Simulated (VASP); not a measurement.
# NbAs: electric field gradients

NbAs, I4_1md (no. 109), 4 atoms in the cell. PBE, electric field gradients; PAW potentials Nb_sv, As_d (PBE set).

## Input

INCAR:
```
SYSTEM = NbAs
GGA = PE
PREC = Accurate
ENCUT = 750
EDIFF = 1E-8
LREAL = .FALSE.
LASPH = .TRUE.
ALGO = Normal
NELM = 120
LWAVE = .FALSE.
LCHARG = .FALSE.
ISMEAR = 0
SIGMA = 0.02
LEFG = .TRUE.
QUAD_EFG = -320 314
KPAR = 4
```

KPOINTS:
```
Automatic mesh
0
Gamma
  13 13 13
  0 0 0
```

POSCAR:
```
NbAs
1.0
   -1.7258500000      1.7258500000      5.8400000000
    1.7258500000     -1.7258500000      5.8400000000
    1.7258500000      1.7258500000     -5.8400000000
Nb As
2 2
Direct
    0.5000000000      0.0000000000      0.5000000000
    0.7500000000      0.7500000000      0.0000000000
    0.9160000000      0.4160000000      0.5000000000
    0.1660000000      0.1660000000      0.0000000000
```

Commands:
```
cat potpaw_PBE.64/Nb_sv/POTCAR potpaw_PBE.64/As_d/POTCAR > POTCAR
mpirun -np 4 vasp_std > vasp.out
```

## Result

Field gradients:

| Atoms | Vzz (V/Å²) | Cq (MHz) | Asymmetry |
|---|---|---|---|
| Nb1, Nb2 | 14.40 | -11.14 | 0.78 |
| As1, As2 | 23.16 | 17.59 | 0.83 |

Isotopes: Nb-93, As-75.

VASP 6.6.1 took 355 s on 4 cores (Intel Xeon 6975P-C (Granite Rapids)), a shared host.
